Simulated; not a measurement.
Method: DFT PBE, scalar-relativistic, plane waves, PAW. All cells share a 420 eV cutoff and Γ-centred k meshes spaced at most about 0.3 Å⁻¹ (about 0.25 or finer for metals, 2π included). No spin polarisation in the final relaxations.

These are static total energies at zero pressure.

Two relaxed structures of SnPb₃S₄:

A.

```cif
data_structure
_symmetry_space_group_name_H-M 'Pm-3m'
_symmetry_Int_Tables_number 221
_cell_length_a 5.9732
_cell_length_b 5.9732
_cell_length_c 5.9732
_cell_angle_alpha 90.000
_cell_angle_beta 90.000
_cell_angle_gamma 90.000
_cell_volume 213.12
loop_
_atom_site_label
_atom_site_type_symbol
_atom_site_symmetry_multiplicity
_atom_site_Wyckoff_symbol
_atom_site_fract_x
_atom_site_fract_y
_atom_site_fract_z
_atom_site_occupancy
Sn1 Sn 1 b 0.50000 0.50000 0.50000 1
Pb1 Pb 3 d 0.00000 0.00000 0.50000 1
S1 S 3 c 0.50000 0.50000 0.00000 1
S2 S 1 a 0.00000 0.00000 0.00000 1
```

B.

```cif
data_structure
_symmetry_space_group_name_H-M 'Cmmm'
_symmetry_Int_Tables_number 65
_cell_length_a 8.4445
_cell_length_b 11.9429
_cell_length_c 4.2228
_cell_angle_alpha 90.000
_cell_angle_beta 90.000
_cell_angle_gamma 90.000
_cell_volume 425.87
loop_
_atom_site_label
_atom_site_type_symbol
_atom_site_symmetry_multiplicity
_atom_site_Wyckoff_symbol
_atom_site_fract_x
_atom_site_fract_y
_atom_site_fract_z
_atom_site_occupancy
Sn1 Sn 2 c 0.50000 0.00000 0.50000 1
Pb1 Pb 4 e 0.25000 0.25000 0.00000 1
Pb2 Pb 2 d 0.00000 0.00000 0.50000 1
S1 S 4 g 0.25534 0.00000 0.00000 1
S2 S 4 j 0.50000 0.24728 0.50000 1
```

Problem. Which placement of the atoms is lower in energy, and by how much?

Solution. They are level within the accuracy (1 meV/atom apart, with B the lower in these runs). The two share one framework of sites and differ in which element sits where. A has Sn and Pb ordered on rock salt sites, space group Pm-3m (No. 221), 26.6 Å³/atom and no gap on its mesh; B has Sn and Pb ordered on rock salt sites, space group Cmmm (No. 65), 26.6 Å³/atom and a gap of 0.04 eV. Counting S atoms around Pb and Sn (those within 1.25 times the shortest such distance or 1.15 times the sum of covalent radii, 1.27 where that leaves under three; the shortest distance is added where it exceeds 1.18 times the sum of covalent radii), A and B both have Sn 6 from 3.0 Å, Pb 6 from 3.0 Å. In A, Sn is surrounded by 6 S at 2.99 Å; Pb is surrounded by 6 S at 2.99 Å; S on a site of symmetry 4/mmm has 2 Sn at 2.99 Å and 4 Pb at 2.99 Å; 1 more site not described. In B, Sn has 6 S at 2.95 Å; Pb on a site of symmetry 2/m has 6 S at 2.99 Å; S on a site of symmetry 2mm is surrounded by 2 Sn at 2.95 Å and 4 Pb at 2.99–3.02 Å; 2 more sites not described. Both come from invented guesses. A third cell relaxed alike, in Cm, lies 5 meV/atom below the lower of the two.

These runs have no spin–orbit coupling, which can matter for Pb. The zero gap of Pm-3m may come from the functional, which often closes small gaps. Cells relaxed within their symmetry can be saddle points.

Time and hardware: 3 of the runs behind this (PBE cell relaxation; inputs of 8 atoms) needed 14 s to 4.1 min of wall time each, on one thread of AMD EPYC 9R45 (Zen 5). Launch command: `dft run input.yaml --threads 1 --pin off --max-ram 2560MiB --backend cpu --events-out ev --progress --plain --runs-dir out`. The hosts were shared with other jobs. The program was a development build.
